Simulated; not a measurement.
Method: DFT PBE, scalar-relativistic, plane waves, PAW. All cells share a 420 eV cutoff and Γ-centred k meshes spaced at most about 0.3 Å⁻¹ (about 0.25 or finer for metals, 2π included). No spin polarisation.

These are static total energies at zero pressure.

Two forms of BiSe4 were relaxed alike.

A.

```cif
data_structure
_symmetry_space_group_name_H-M 'I4/m'
_symmetry_Int_Tables_number 87
_cell_length_a 8.9178
_cell_length_b 8.9178
_cell_length_c 4.2684
_cell_angle_alpha 90.000
_cell_angle_beta 90.000
_cell_angle_gamma 90.000
_cell_volume 339.45
loop_
_atom_site_label
_atom_site_type_symbol
_atom_site_symmetry_multiplicity
_atom_site_Wyckoff_symbol
_atom_site_fract_x
_atom_site_fract_y
_atom_site_fract_z
_atom_site_occupancy
Bi1 Bi 2 a 0.00000 0.00000 0.00000 1
Se1 Se 8 h 0.18595 0.72169 0.00000 1
```

B.

```cif
data_structure
_symmetry_space_group_name_H-M 'P4/mcc'
_symmetry_Int_Tables_number 124
_cell_length_a 6.0297
_cell_length_b 6.0297
_cell_length_c 7.8203
_cell_angle_alpha 90.000
_cell_angle_beta 90.000
_cell_angle_gamma 90.000
_cell_volume 284.32
loop_
_atom_site_label
_atom_site_type_symbol
_atom_site_symmetry_multiplicity
_atom_site_Wyckoff_symbol
_atom_site_fract_x
_atom_site_fract_y
_atom_site_fract_z
_atom_site_occupancy
Bi1 Bi 2 a 0.00000 0.00000 0.75000 1
Se1 Se 8 m 0.14717 0.63026 0.50000 1
```

Question: Which is lower in energy, and by how much?

Answer: B is lower, by 143 meV/atom. A has space group I4/m (No. 87), 33.9 Å³/atom and no gap on its mesh; B has space group P4/mcc (No. 124), 28.4 Å³/atom and no gap. Counting Se atoms around Bi (those within 1.25 times the shortest such distance or 1.15 times the sum of covalent radii, 1.27 where that leaves under three), A has Bi 4 and B has Bi 8. A holds Se–Se chains (shortest 2.47 Å); B holds Se–Se pairs (shortest 2.37 Å). The denser one is the lower, and pressure would at first widen the difference. Both come from invented guesses.

These runs have no spin–orbit coupling, which can matter for Bi. In I4/m an odd number of electrons in the primitive cell allows no gap without spin; a larger cell or a magnetic state could open one. Cells relaxed within their symmetry can be saddle points.
